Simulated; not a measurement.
**The In2Se2 monolayer between two gates**

Wanted: Fermi level and gate voltage of the In2Se2 monolayer as it is charged.

Method: plane-wave DFT, PBE-D3(BJ), built-in PAW, in the first sound run; inputs show where later runs differ.

## 1. The starting structure

The cell holds 4 atoms: 2 Se and 2 In. Cell: a = 4.134 Å, b = 4.134 Å, c = 41.243 Å, α = 90.0°, β = 90.0°, γ = 120.0°. Vacuum lies along c.

## 2. Relaxing the slab

The starting cell is a guess, so the in-plane lattice and the atoms are relaxed first, with the slab cut off from its images along the normal.

input.yaml reads:

```yaml
crystal:
  lattice:
    - [4.134, 0.0, 0.0]
    - [-2.067, 3.5801490192, 0.0]
    - [0.0, 0.0, 41.2429094638]
  atoms:
    - { symbol: Se, position: [0.3333333333, 0.6666666667, 0.4376509862] }
    - { symbol: In, position: [0.0, 0.0, 0.4655698393] }
    - { symbol: In, position: [0.0, 0.0, 0.5344301607] }
    - { symbol: Se, position: [0.3333333333, 0.6666666667, 0.5623490138] }
  periodic: [true, true, false]
kpoints:
  mp_grid: { grid: [12, 12, 1] }
hamiltonian:
  xc: pbe
  dispersion: d3bj
scf:
  occupations: { method: fermi_dirac, width: 0.05 }
  convergence: { dr2_threshold: 1.0e-09 }
relax:
  f_tol: 0.004
  max_steps: 90
  cell: {}
output:
  write_potential: true
  write_density: true
  volumetric_format: npy
```

Run with:

```
dft run input.yaml --threads 8 --pin off --max-ram 12288MiB --backend cpu --events-out ev --progress --plain --runs-dir out
```

Numbers of over 12 decimals in the logs are rounded to 6 here.

What it wrote:

```text
Warning: relax.cell: scf.convergence.dr2_threshold = 1e-9 eV is looser than the 1.74438096847e-10 eV advised for a relaxation that steers and ends on the stress (1e-10 eV for each atom of the cell: 4, times the square of relax.cell.stress_2d_tol = 0.05 N/m over 15.1 Å (the atoms' height at the walk's start and 5 Å past either face), 3.302e-2 GPa, over a crystal's default 0.05). What an SCF threshold leaves in a stress goes as its square root, and in the free energy as the threshold itself, and one threshold admits the most on a small cell: [figures from the program's tests cut] Set scf.convergence.dr2_threshold to 1.74438096847e-10 eV or tighter. [rest of the remark cut]
Engine: dft, aarch64-unknown-linux-gnu
Pseudopotentials: kind: paw
Pseudopotential: Se, paw, valence charge 16, recommended cutoff 420 eV (normal), Se.paw
Pseudopotential: In, paw, valence charge 13, recommended cutoff 420 eV (normal), In.paw
Functional definition: PBE
  parameter kappa = 0.804
  parameter beta = 0.066725
  exchange = pbe_x(kappa = kappa, mu = beta*pi^2/3)
  correlation = pbe_c(beta = beta)
Crystal: 4 atoms, lattice volume = 610.409 Å³
Basis set: ecut = 420 eV, 11765 PW (Γ), exchange–correlation on 60×60×576 points (8 copies of the dense FFT grid, shifted against one another)
Bands: 35, of which v1, the nominal top of the filled ones, is band 29 counted from 1 (28 counted from 0)
Symmetry: 12 space group operations
Space group: P-6m2 (ITA 187), of the structure as read, at distance tolerance 8.5e-5 Å
k-points: 19 of 144 (time reversal used)
Non-local potential: Se, projectors of the file, l = 0: 2, l = 1: 2, l = 2: 3, l = 3: 1
Non-local potential: In, projectors of the file, l = 0: 2, l = 1: 2, l = 2: 2, l = 3: 2
PAW form: soft (Blöchl's): semilocal exchange-correlation on the pseudo side does not see the compensation charge
PAW one-centre angular grid: Se, 590 points (default); XC on 64 Gauss nodes
PAW one-centre angular grid: In, 590 points (default); XC on 64 Gauss nodes
Initial density: superposition of atomic densities (neutral atoms: chi_scale 0, normalization atom), corrected by the library's trained network
Initial wavefunctions: pseudopotential atomic-orbital guess
Functional: x = pbe(κ = 0.804, μ = 0.219515), c = pbe(β = 0.066725)
SCF iter   1: F=—  HF=-22136.729646 eV  |F-HF|=—  |Δ(HF+E_count)|=         —  Δρ=9.87e-4  dr2=1.17e-2  ethr=1.77e-3  ⟨swp⟩=12.7  Hψ=3900  notcnv=0
preconditioner: auto → Resta (q_TF=auto, 1.843 Å⁻¹)  ε∞=1.4  [insulator: Δε(μ)=0.933 eV  Ē_g=13.822 eV  σ=0.050 eV  W_gap=1.00  n_scr=66 (ndim 8)  ℏωp=9.3 eV  f_vac=0.786  D(μ)=0.00/eV (n_scr^D=0)  ε∞_Penn≈1.4  vacuum switching on, ρ_ref=1.4e-2 e/Å³]
SCF iter   2: F=—  HF=-22136.729576 eV  |F-HF|=—  |Δ(HF+E_count)|=   7.02e-5  Δρ=4.04e-4  dr2=4.48e-3  ethr=2.01e-5  ⟨swp⟩=3.2  Hψ=1494  notcnv=0  defer=19
SCF iter   3: F=—  HF=-22136.729001 eV  |F-HF|=—  |Δ(HF+E_count)|=   5.75e-4  Δρ=2.26e-4  dr2=4.52e-4  ethr=7.72e-6  ⟨swp⟩=3.6  Hψ=1169  notcnv=0  defer=19
SCF iter   4: F=—  HF=-22136.729239 eV  |F-HF|=—  |Δ(HF+E_count)|=   2.38e-4  Δρ=7.80e-5  dr2=4.20e-5  ethr=7.80e-7  ⟨swp⟩=2.9  Hψ=1076  notcnv=0  defer=19
SCF iter   5: F=—  HF=-22136.729287 eV  |F-HF|=—  |Δ(HF+E_count)|=   4.79e-5  Δρ=1.94e-5  dr2=2.38e-6  ethr=7.24e-8  ⟨swp⟩=3.1  Hψ=1175  notcnv=0  defer=19
SCF iter   6: F=—  HF=-22136.729365 eV  |F-HF|=—  |Δ(HF+E_count)|=   7.88e-5  Δρ=4.47e-6  dr2=1.26e-7  ethr=4.11e-9  ⟨swp⟩=3.6  Hψ=1498  notcnv=0  defer=19
SCF iter   7: F=—  HF=-22136.729366 eV  |F-HF|=—  |Δ(HF+E_count)|=   7.74e-8  Δρ=1.15e-6  dr2=7.62e-9  ethr=2.17e-10  ⟨swp⟩=2.7  Hψ=1307  notcnv=0  defer=19
SCF iter   8: F=-22136.729366 eV  HF=-22136.729366 eV  |F-HF|=6.84e-9  |Δ(HF+E_count)|=   3.01e-8  Δρ=3.35e-7  dr2=4.84e-10  ethr=1.72e-12  ⟨swp⟩=11.6  Hψ=4910  notcnv=0
SCF 1 converged in 8 iterations: F = -22136.729366 eV  dr2 = 4.84e-10
  greatest PAW one-centre occupation: 1.000 electrons in one spin orbital (limit 2), on the Se atom at site 0 (counted from 0), in its partial waves of l = 2
relax step   1: F+E_penalty+E_count = -22136.72936561 eV  Δ(F+E_penalty+E_count) = +0.000e0 eV  max|allowed force component| = 6.332e-1 eV/Å  Δτ_max = 0.0000 Å  P = -0.247 N/m  Ω = 610.409 Å³  fix = [c, alpha, beta]  reactions: c +0.000 N/m  (8 SCF iters, accepted)
Crystal: 4 atoms, lattice volume = 587.898 Å³
Basis set: ecut = 420 eV, 11489 PW (Γ), exchange–correlation on 60×60×576 points (8 copies of the dense FFT grid, shifted against one another)
Initial density: handed on by an earlier stage of this run
Initial wavefunctions: those handed on with the density
iter 1 solved again at ethr=2.43e-4 eV; its pass at ethr=3.10e-3 eV (dr2=1.41e-1 eV) is discarded
SCF iter   1: F=—  HF=-22136.698620 eV  |F-HF|=—  |Δ(HF+E_count)|=         —  Δρ=3.29e-3  dr2=1.41e-1  ethr=2.43e-4  ⟨swp⟩=2.3  Hψ=4378  notcnv=0
preconditioner: auto → Resta (q_TF=auto, 1.855 Å⁻¹)  ε∞=1.5  [insulator: Δε(μ)=1.785 eV  Ē_g=13.622 eV  σ=0.050 eV  W_gap=1.00  n_scr=66 (ndim 8)  ℏωp=9.4 eV  f_vac=0.777  D(μ)=0.00/eV (n_scr^D=0)  ε∞_Penn≈1.5  vacuum switching on, ρ_ref=1.3e-2 e/Å³]
SCF iter   2: F=—  HF=-22136.676765 eV  |F-HF|=—  |Δ(HF+E_count)|=   2.19e-2  Δρ=2.14e-3  dr2=8.24e-2  ethr=2.43e-4  ⟨swp⟩=3.9  Hψ=1135  notcnv=0
SCF iter   3: F=—  HF=-22136.663924 eV  |F-HF|=—  |Δ(HF+E_count)|=   1.28e-2  Δρ=1.09e-3  dr2=1.27e-2  ethr=1.42e-4  ⟨swp⟩=3.4  Hψ=1179  notcnv=0  defer=20
SCF iter   4: F=—  HF=-22136.661907 eV  |F-HF|=—  |Δ(HF+E_count)|=   2.02e-3  Δρ=3.41e-4  dr2=1.20e-3  ethr=2.20e-5  ⟨swp⟩=2.7  Hψ=1103  notcnv=0  defer=20
SCF iter   5: F=—  HF=-22136.661851 eV  |F-HF|=—  |Δ(HF+E_count)|=   5.53e-5  Δρ=1.05e-4  dr2=4.68e-5  ethr=2.06e-6  ⟨swp⟩=3.3  Hψ=1092  notcnv=0  defer=20
SCF iter   6: F=—  HF=-22136.661841 eV  |F-HF|=—  |Δ(HF+E_count)|=   1.08e-5  Δρ=1.75e-5  dr2=2.00e-6  ethr=8.07e-8  ⟨swp⟩=2.7  Hψ=1254  notcnv=0  defer=20
SCF iter   7: F=—  HF=-22136.661916 eV  |F-HF|=—  |Δ(HF+E_count)|=   7.53e-5  Δρ=3.92e-6  dr2=8.39e-8  ethr=3.45e-9  ⟨swp⟩=3.1  Hψ=1331  notcnv=0  defer=20
SCF iter   8: F=—  HF=-22136.661916 eV  |F-HF|=—  |Δ(HF+E_count)|=   7.16e-8  Δρ=1.02e-6  dr2=4.72e-9  ethr=1.45e-10  ⟨swp⟩=3.5  Hψ=1425  notcnv=0  defer=20
SCF iter   9: F=-22136.661916 eV  HF=-22136.661916 eV  |F-HF|=3.71e-10  |Δ(HF+E_count)|=   9.91e-9  Δρ=2.48e-7  dr2=3.69e-10  ethr=1.72e-12  ⟨swp⟩=10.6  Hψ=4586  notcnv=0
SCF 2 converged in 9 iterations: F = -22136.661916 eV  dr2 = 3.69e-10
[...]
SCF iter   3: F=—  HF=-22136.798198 eV  |F-HF|=—  |Δ(HF+E_count)|=   3.60e-3  Δρ=5.88e-4  dr2=4.47e-3  ethr=3.70e-5  ⟨swp⟩=3.1  Hψ=1155  notcnv=0
SCF iter   4: F=—  HF=-22136.797505 eV  |F-HF|=—  |Δ(HF+E_count)|=   6.92e-4  Δρ=2.59e-4  dr2=8.84e-4  ethr=7.70e-6  ⟨swp⟩=1.8  Hψ=909  notcnv=0
SCF iter   5: F=—  HF=-22136.797383 eV  |F-HF|=—  |Δ(HF+E_count)|=   1.22e-4  Δρ=6.86e-5  dr2=2.70e-5  ethr=1.52e-6  ⟨swp⟩=2.7  Hψ=929  notcnv=0
SCF iter   6: F=—  HF=-22136.797391 eV  |F-HF|=—  |Δ(HF+E_count)|=   8.20e-6  Δρ=1.24e-5  dr2=7.17e-7  ethr=4.65e-8  ⟨swp⟩=2.9  Hψ=1182  notcnv=0
SCF iter   7: F=—  HF=-22136.797463 eV  |F-HF|=—  |Δ(HF+E_count)|=   7.21e-5  Δρ=3.26e-6  dr2=1.11e-7  ethr=1.24e-9  ⟨swp⟩=3.0  Hψ=1461  notcnv=0  defer=2
SCF iter   8: F=—  HF=-22136.797463 eV  |F-HF|=—  |Δ(HF+E_count)|=   2.55e-8  Δρ=7.32e-7  dr2=4.78e-9  ethr=1.91e-10  ⟨swp⟩=3.4  Hψ=1428  notcnv=0  defer=2
SCF iter   9: F=-22136.797463 eV  HF=-22136.797463 eV  |F-HF|=9.82e-11  |Δ(HF+E_count)|=   3.57e-9  Δρ=1.84e-7  dr2=3.56e-10  ethr=1.72e-12  ⟨swp⟩=11.2  Hψ=4720  notcnv=0
SCF 3 converged in 9 iterations: F = -22136.797463 eV  dr2 = 3.56e-10
  greatest PAW one-centre occupation: 1.000 electrons in one spin orbital (limit 2), on the Se atom at site 3 (counted from 0), in its partial waves of l = 2
relax step   3: F+E_penalty+E_count = -22136.79746328 eV  Δ(F+E_penalty+E_count) = -6.810e-2 eV  max|allowed force component| = 7.437e-2 eV/Å  Δτ_max = 0.0850 Å  P = -0.908 N/m  Ω = 597.977 Å³  energy of the carried Pulay correction = +4.510e-4 eV  fix = [c, alpha, beta]  reactions: c +0.000 N/m  (9 SCF iters, accepted)
[...]
relax step   4: F+E_penalty+E_count = -22136.81005481 eV  Δ(F+E_penalty+E_count) = -1.259e-2 eV  max|allowed force component| = 8.340e-2 eV/Å  Δτ_max = 0.0357 Å  P = -0.585 N/m  Ω = 586.006 Å³  energy of the carried Pulay correction = +9.002e-4 eV  fix = [c, alpha, beta]  reactions: c +0.000 N/m  (9 SCF iters, accepted)
[...]
relax step   5: F+E_penalty+E_count = -22136.81333050 eV  Δ(F+E_penalty+E_count) = -3.276e-3 eV  max|allowed force component| = 9.866e-3 eV/Å  Δτ_max = 0.0008 Å  P = -0.026 N/m  Ω = 579.312 Å³  energy of the carried Pulay correction = +1.158e-3 eV  fix = [c, alpha, beta]  reactions: c +0.000 N/m  (7 SCF iters, accepted)
[...]
relax step   6: F+E_penalty+E_count = -22136.81334465 eV  Δ(F+E_penalty+E_count) = -1.414e-5 eV  max|allowed force component| = 3.658e-4 eV/Å  Δτ_max = 0.0004 Å  P = -0.001 N/m  Ω = 579.169 Å³  energy of the carried Pulay correction = +1.164e-3 eV  fix = [c, alpha, beta]  reactions: c +0.000 N/m  (5 SCF iters, accepted)
Basis set: ecut = 420 eV, 11369 PW (Γ), exchange–correlation on 54×54×576 points (8 copies of the dense FFT grid, shifted against one another)
Initial wavefunctions: pseudopotential atomic-orbital guess (no wavefunctions were taken with the density)
iter 1 solved again at ethr=1.87e-7 eV; its pass at ethr=3.10e-3 eV (dr2=1.08e-4 eV) is discarded
SCF iter   1: F=—  HF=-22136.812139 eV  |F-HF|=—  |Δ(HF+E_count)|=         —  Δρ=3.40e-5  dr2=1.20e-6  ethr=1.87e-7  ⟨swp⟩=5.1  Hψ=6418  notcnv=0
preconditioner: auto → Resta (q_TF=auto, 1.859 Å⁻¹)  ε∞=1.5  [insulator: Δε(μ)=1.628 eV  Ē_g=13.820 eV  σ=0.050 eV  W_gap=1.00  n_scr=66 (ndim 8)  ℏωp=9.5 eV  f_vac=0.780  D(μ)=0.00/eV (n_scr^D=0)  ε∞_Penn≈1.5  vacuum switching on, ρ_ref=1.4e-2 e/Å³]
SCF iter   2: F=—  HF=-22136.812223 eV  |F-HF|=—  |Δ(HF+E_count)|=   8.40e-5  Δρ=1.57e-5  dr2=2.57e-7  ethr=2.07e-9  ⟨swp⟩=3.0  Hψ=1511  notcnv=0
SCF iter   3: F=—  HF=-22136.812223 eV  |F-HF|=—  |Δ(HF+E_count)|=   3.04e-7  Δρ=3.72e-6  dr2=2.01e-8  ethr=4.43e-10  ⟨swp⟩=2.8  Hψ=1127  notcnv=0
SCF iter   4: F=—  HF=-22136.812223 eV  |F-HF|=—  |Δ(HF+E_count)|=   2.55e-8  Δρ=8.89e-7  dr2=2.81e-8  ethr=3.47e-11  ⟨swp⟩=3.9  Hψ=1648  notcnv=0
SCF iter   5: F=-22136.812223 eV  HF=-22136.812223 eV  |F-HF|=2.26e-10  |Δ(HF+E_count)|=   4.95e-9  Δρ=2.87e-7  dr2=3.17e-10  ethr=1.72e-12  ⟨swp⟩=14.7  Hψ=5480  notcnv=0
SCF 7 converged in 5 iterations: F = -22136.812223 eV  dr2 = 3.17e-10
relax step   7: F+E_penalty+E_count = -22136.81222282 eV  Δ(F+E_penalty+E_count) = +1.122e-3 eV  max|allowed force component| = 5.838e-4 eV/Å  Δτ_max = 0.0000 Å  P = -0.003 N/m  Ω = 579.169 Å³  fix = [c, alpha, beta]  reactions: c +0.000 N/m  stress off target by 3.15e-3 N/m on what of the cell is left free  SCF on the basis re-selected at this cell (its energy is not comparable with the rows above)  (5 SCF iters)
basis re-selected at this cell: Δ(F+E_penalty+E_count) = +1.122e-3 eV, ΔP = -0.002 N/m vs the last step (what re-selecting the basis moved, of the pressure what is left beyond the Pulay correction that the steps carried, after the strain that the cell walked since its last selection, with what the two solves' SCF thresholds leave and, on support functions, any second-order correction that the steps lacked; it is no measure of the basis error at this ecutwfc). The dense FFT grid was sized anew with the basis: this SCF ran on 27×27×288 points, the steps before it on 30×30×288, so part of this shift can come from that change (see relax.cell in the input reference). [rest of the remark cut]
SCF converged after 5 iterations
Free energy (F): -22136.812223 eV
Harris-Foulkes:  -22136.812223 eV  (|F-HF|=2.26e-10)
Internal energy: -22136.812223 eV  (E = F + TS)
E sigma→0 (E₀):  -22136.812223 eV
Entropy (-TS):   -0.000000 eV (-0.000 meV/atom)
Fermi energy:    -5.097822 eV
--- Per-component energies (eV) ---
  E_band       = -1634.630429
  E_kinetic    = 721.803372
  E_local      = -175180.660052  (includes V_loc(G=0)·N_el)
  E_nonlocal   = -457.048697
  E_hartree    = 86922.229045
  E_xc         = -638.186198
  E_vxc        = -393.746817  (∫ρ·V_xc dr)
  E_paw        = -12132.833160  (= ΣΔE_a)
  E_vpaw       = -169.436229  (= ΣTr[D̂ρ^β])
  E_aug_tail   = -0.001151  (compensation charges beyond the density's cutoff)
  E_ewald      = 78628.770419
  E_disp       = -0.885800  (pairwise vdW)
  E_smearing   = -0.000000  (= −TS)
  E_closure    = -0.000000  (closes the sum)
  Σ components = -22136.812223   (vs F -22136.812223, Δ=0.00e0)
--- Forces (eV/Å), atoms counted from 1 ---
  atom   1  Se     0.00000000     0.00000000    -0.00058381
  atom   2  In    -0.00000000    -0.00000000     0.00014348
  atom   3  In    -0.00000000    -0.00000000    -0.00014348
  atom   4  Se     0.00000000     0.00000000     0.00058381
  max |Σ_I F_I| component: 2.31e-17 eV/Å
--- 2D stress c σ (N/m, compression-positive) ---
       -0.003148       0.000000       0.000000
        0.000000      -0.003148       0.000000
        0.000000       0.000000       0.000000
  P = ½ c Tr σ = -0.0031 N/m
--- Band table (eV; the first three rows and the last of 19) ---
  k-point 0: bands = [... 25 lower, -6.4396, -6.3662, -6.3662, -6.0636, -4.3636, -3.1461, -0.9116, -0.9116, ... 2 higher]
  k-point 1: bands = [... 25 lower, -6.7631, -6.5257, -6.4422, -6.0153, -3.9959, -2.7634, -1.3253, -0.8432, ... 2 higher]
  k-point 2: bands = [... 25 lower, -7.3863, -6.7448, -6.6372, -5.9950, -3.4501, -2.4811, -1.5770, -0.7107, ... 2 higher]
  k-point 18: bands = [... 25 lower, -8.7210, -7.7086, -7.2513, -7.0611, -3.4189, -2.8830, -1.9463, -0.9396, ... 2 higher]
  the weakly bound empty levels are not read free of the cell's end (no_gap_told)
--- Relaxed structure (6 steps of the walk, 5 accepted, 1 SCFs on fresh bases) ---
  F+E_penalty+E_count = -22136.81222282 eV   max|allowed force component| = 5.838e-4 eV/Å   (the final SCF, on the basis selected at the relaxed cell)
  cell:  # Å, volume = 579.1687 Å³
    - [4.026823, 0.0, 0.0]
    - [-2.013412, 3.487331, 0.0]
    - [0.0, 0.0, 41.2429094638]
  atoms:
    - { symbol: Se, position: [0.333333, 0.666667, 0.434716] }
    - { symbol: In, position: [0, -3.700743415524894e-17, 0.466121] }
    - { symbol: In, position: [0, -3.700743415524894e-17, 0.533879] }
    - { symbol: Se, position: [0.333333, 0.666667, 0.565284] }
```

Elapsed: 27 s, on 8 threads of Arm Neoverse V2, shared host; peak memory 1.4 GiB; 3.4 min of CPU time.

Relaxation path:

```
step  energy less that of the first step (eV)  largest force component (eV/Å)  volume (Å³)
   1                                   0.0000                          0.6332       610.41
   2                                   0.0674                          1.5239       587.90
   3                                  -0.0681                          0.0744       597.98
   4                                  -0.0807                          0.0834       586.01
   5                                  -0.0840                          0.0099       579.31
   6                                  -0.0840                          0.0004       579.17
  7*                                  -0.0829                          0.0006       579.17
```

Relaxation steps marked * repeat the geometry before them on a plane-wave basis chosen anew for their cell, so energy and pressure can jump there. Relaxation step 2 was tried and not accepted.

Forces are held to the 12 operations that the run works with; a distortion that breaks them can't arise in this run.

```
cell as run  before  after  change
      a (Å)   4.134  4.027  -2.6 %
      b (Å)   4.134  4.027  -2.6 %
```

The atoms that moved most (Å, along periodic axes as changes of fractional coordinates times the final cell, across vacuum about the mean position):

```
atom     dx     dy      dz  length
 Se1  0.000  0.000  -0.121   0.121
 Se4  0.000  0.000   0.121   0.121
 In2  0.000  0.000   0.023   0.023
 In3  0.000  0.000  -0.023   0.023
```

Final coordinates:

```xyz
4
Lattice="4.0268 0.0000 0.0000 -2.0134 3.4873 0.0000 0.0000 0.0000 41.2429" Properties=species:S:1:pos:R:3
Se    0.0000    2.3249   17.9289
In    0.0000    0.0000   19.2242
In    0.0000    0.0000   22.0187
Se    0.0000    2.3249   23.3140
```

The lattice constant a goes from 4.134 to 4.027 Å.

[end of part 1 of 4]

[Logs are printed without paths, hosts, clocks, repeated set-up lines and the standing remarks that a program may print on its own settings, such as how far it seeks lower states.]

[Hosts, paths, dates, database ids (printed as entryN), source tags and the programs' standing remarks are cut or masked in the printed files.]

[Maps of the electrostatic potential energy from the program leave out the sawtooth potential of an applied field or a dipole correction, so their vacuum need not be flat; planar profiles and work functions include it.]
